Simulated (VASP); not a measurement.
Here is a VASP 6.6.1 calculation.

The input INCAR:

```
SYSTEM = F
  PREC = Accurate
  ENCUT = 400
  EDIFF = 1E-6
  ISMEAR = 0
  SIGMA = 0.01
  LREAL = .False.
  LASPH = .True.
  NELM = 100
  ALGO = Fast
  ISIF = 2
  LWAVE = .False.
  LCHARG = .False.
  GGA = MK
  LUSE_VDW = .True.
  AGGAC = 0.0
  PARAM1 = 0.1234
  PARAM2 = 0.711357
  ZAB_VDW = -1.8867
  ISYM = 0
```

KPOINTS

```
regular mesh
0
Gamma
  1 1 1
  0 0 0
```

File POSCAR:

```
F                                       
1.0
   11.8512268750      0.0000000000      0.0000000000
    0.0000000000     12.3512268750      0.0000000000
    0.0000000000      0.0000000000     12.8512268750
  F             
     2
Selective dynamics
Direct
     0.5128225170999983    0.5587482883000021    0.4912183261999985   F   F   F
     0.4868077895620131    0.4477978054382863    0.5090279726079222   T   T   T
```

Potentials or basis: VASP PAW PBE potentials, release 64 (F).

Run with:

```sh
$ cat potpaw_PBE.64/F/POTCAR > POTCAR
$ mpirun -np 4 vasp_gam > vasp.out
```

Predict the largest force.

0.038 eV/Å.

Estimate the gap between the frontier levels.

3.43 eV.

Forces on the atoms (eV/Å):
```
F    0.011  0.036 -0.005
F   -0.011 -0.036  0.005
```

Caveat: the PAW data sets were made with another functional, which shifts forces and pressure a little.

Time and hardware: the rev-vdW-DF2 single point behind this (2 atoms in its input) took 3.2 min on 4 MPI ranks of Intel Xeon 6975P-C (Granite Rapids). The host was shared, so the time is rough.
